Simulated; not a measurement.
Below is a relaxed structure of Hf2S. The cell was found from a structure generator's guess, not taken from experiment.

These are results of DFT PBE, scalar-relativistic, plane waves, PAW, not measurements. Cutoff 420 eV, Γ-centred mesh, Gaussian smearing, no spin polarisation.

```
CELL_PARAMETERS angstrom
3.46932 0.00000 0.00000
0.00000 3.46932 0.00000
0.00000 0.00000 6.01228
ATOMIC_POSITIONS crystal
Hf 0.50000 0.50000 0.00000
Hf 0.50000 0.50000 0.50000
S 0.00000 0.00000 0.50000
```

Formation energies are uncorrected and refer to the elements' standard structures at the same level.

**Question.** What space group does it have?

**Answer.** P4/mmm (No. 123). Conventional cell: a = 3.469 Å, c = 6.012 Å. Hf on its first site has 2 Hf at 3.01 Å, 4 Hf at 3.47 Å and 8 S at 3.88 Å; Hf on its second site has 4 S at 2.45 Å, 2 Hf at 3.01 Å and 4 Hf at 3.47 Å; around S lie 4 Hf at 2.45 Å, 4 S at 3.47 Å and 8 Hf at 3.88 Å.

**Question.** How far does it lie from the elements in energy?

**Answer.** +0.16 eV/atom. The separate elements lie lower, so it is unstable against them.

**Question.** Is it a metal?

**Answer.** Yes, bands cross the Fermi level on the 14×14×8 mesh.

The last run used a 14×14×8 mesh (in the run's order of axes) for its 3-atom cell and Gaussian smearing of 0.10 eV. Spin–orbit coupling, which can matter for Hf, is left out. The reference form of S is held partly by dispersion forces, which this level lacks. Symmetry constrained the relaxation, so the result can be a saddle point.

Wall times with 3 atoms in the input, where recorded: PBE single point, 2.5 s; PBE cell relaxation (2 runs), 16 to 44 s each. They ran on one thread of Intel Xeon 6975P-C (Granite Rapids). Launch command: `dft run input.yaml --threads 1 --pin off --max-ram 2048MiB --backend cpu --events-out ev --progress --plain --runs-dir out`. The times give a sense of scale, and aren't a controlled comparison. The hosts were shared, so the times are rough. The program was a development build.
